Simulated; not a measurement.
input.yaml

```yaml
crystal:
  lattice:
    - [-2.884081037, 2.884081037, 2.884081037]
    - [2.884081037, -2.884081037, 2.884081037]
    - [2.884081037, 2.884081037, -2.884081037]
  atoms:
    - { symbol: Cs, position: [0.0, 0.0, 0.0] }
hamiltonian:
  xc: lda
  pseudopotentials:
    kind: paw
    paw:
      Cs: "pseudopotentials/Cs.paw"
basis:
  ecutwfc: 420
  fft_grid_basis: typed
kpoints:
  mp_grid: { grid: [13, 13, 13], shift: [0, 0, 0] }
magnetization:
  spin_polarized: false
scf:
  occupations: { method: fermi_dirac, width: 0.1 }
```

and its output:

```
Warning: the record states the generating functional pbe (its physics header spells it `PBE`), which answers neither for hamiltonian.xc's functional nor for the lda family's — results may be inconsistent (PPs are generated against a specific XC)
Engine: dft, x86_64-unknown-linux-gnu
Pseudopotentials: kind: paw
Pseudopotential: Cs, paw, valence charge 9, recommended cutoff 420 eV (normal) 
Functional definition: SPW92
  exchange = slater_x
  correlation = pw_c
Crystal: 1 atoms, lattice volume = 95.958 Å³
Basis set: ecut = 420 eV, 1865 PW (Γ)
Bands: 9, of which v1, the nominal top of the filled ones, is band 5 counted from 1 (4 counted from 0)
Symmetry: 48 space group operations
Space group: Im-3m (ITA 229), of the structure as read, at distance tolerance 4.6e-5 Å
k-points: 84 of 2197
Non-local potential: Cs, projectors of the file, l = 0: 3, l = 1: 2, l = 2: 2, l = 3: 2
PAW form: soft (Blöchl's): semilocal exchange-correlation on the pseudo side does not see the compensation charge
PAW frozen core: Cs, regenerated for the run's functional, and the local potential with it (the file was generated under x = pbe(κ = 0.804, μ = 0.2195149727645171), c = pbe(β = 0.06672455060314922))
PAW one-centre angular grid: Cs, 194 points (default); XC on 64 Gauss nodes
Initial density: superposition of atomic densities (neutral atoms: chi_scale 0, normalization atom), corrected by the library's trained network
Initial wavefunctions: pseudopotential atomic-orbital guess
Functional: x = slater, c = lda
SCF iter   1: F=—  HF=-5504.888073 eV  |F-HF|=—  |Δ(HF+E_count)|=         —  Δρ=2.12e-3  dr2=2.74e-3  ethr=1.77e-3  ⟨swp⟩=5.9  Hψ=6227  notcnv=0
SCF iter   2: F=—  HF=-5504.887289 eV  |F-HF|=—  |Δ(HF+E_count)|=   7.84e-4  Δρ=1.13e-3  dr2=7.82e-4  ethr=3.05e-5  ⟨swp⟩=2.8  Hψ=1804  notcnv=0
SCF iter   3: F=—  HF=-5504.887251 eV  |F-HF|=—  |Δ(HF+E_count)|=   3.75e-5  Δρ=1.62e-4  dr2=3.25e-5  ethr=8.69e-6  ⟨swp⟩=2.1  Hψ=1095  notcnv=0
SCF iter   4: F=—  HF=-5504.887278 eV  |F-HF|=—  |Δ(HF+E_count)|=   2.66e-5  Δρ=4.72e-5  dr2=3.99e-6  ethr=3.61e-7  ⟨swp⟩=1.6  Hψ=803  notcnv=0
SCF iter   5: F=—  HF=-5504.887280 eV  |F-HF|=—  |Δ(HF+E_count)|=   2.38e-6  Δρ=1.74e-5  dr2=5.67e-7  ethr=4.43e-8  ⟨swp⟩=1.6  Hψ=808  notcnv=0
SCF iter   6: F=-5504.887280 eV  HF=-5504.887280 eV  |F-HF|=1.58e-9  |Δ(HF+E_count)|=   1.10e-8  Δρ=2.47e-6  dr2=1.08e-8  ethr=1.11e-9  ⟨swp⟩=2.0  Hψ=1474  notcnv=0
SCF 1 converged in 6 iterations: F = -5504.887280 eV  dr2 = 1.08e-8
SCF converged after 6 iterations
Free energy (F): -5504.887280 eV
Harris-Foulkes:  -5504.887280 eV  (|F-HF|=1.58e-9)
Internal energy: -5504.847091 eV  (E = F + TS)
E sigma→0 (E₀):  -5504.867186 eV
Entropy (-TS):   -0.040189 eV (-40.189 meV/atom)
Fermi energy:    2.815746 eV
--- Per-component energies (eV) ---
  E_band       = -85.963678
  E_kinetic    = 141.283427
  E_local      = -361.707358  (includes V_loc(G=0)·N_el)
  E_nonlocal   = 32.773283
  E_hartree    = 124.928242
  E_xc         = -171.437565
  E_vxc        = -124.822909  (∫ρ·V_xc dr)
  E_paw        = -4903.015744  (= ΣΔE_a)
  E_vpaw       = -23.344668  (= ΣTr[D̂ρ^β])
  E_aug_tail   = -0.000001  (compensation charges beyond the density's cutoff)
  E_ewald      = -367.941932
  E_core_change = 0.270556  (= ΣΔE_core)
  E_smearing   = -0.040189  (= −TS)
  E_closure    = 0.000000  (closes the sum)
  Σ components = -5504.887280   (vs F -5504.887280, Δ=0.00e0)
```

Timing: the run behind this took 5.2 s (wall time) on one thread (processor not recorded). The program was a development build.
